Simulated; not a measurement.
# Equation of state of cobalt, bcc

Theory: DFT, PBEsol, plane waves (420 eV) with PAW, scalar-relativistic. The PAW files were generated under PBE, with cores re-solved for the functional.

The cell is scaled uniformly from the relaxed one, with fractional coordinates and shape fixed. Energies are extrapolated to zero smearing, pressures are those at the given smearing. Magnetic state: spin not included. It is not the lowest magnetic state of this structure.

```csv
V (Å³/atom),E − E₀ (meV/atom),P (GPa)
8.918,148.3,46.36
9.323,58.7,27.24
9.728,12.2,12.06
10.134,0.1,-0.02
10.539,15.2,-9.61
10.944,52.0,-17.23
11.350,106.0,-23.26
```

Question: Fit a third-order Birch-Murnaghan equation.

Answer: V₀ = 10.10 Å³/atom, B₀ = 273 GPa, B₀′ = 4.7.

Timing: 7 timed runs behind this (PBEsol equation of state) needed 2.5 to 3.7 s of wall time each (median 2.9 s), on 2 threads (processor not recorded). The program was a development build.
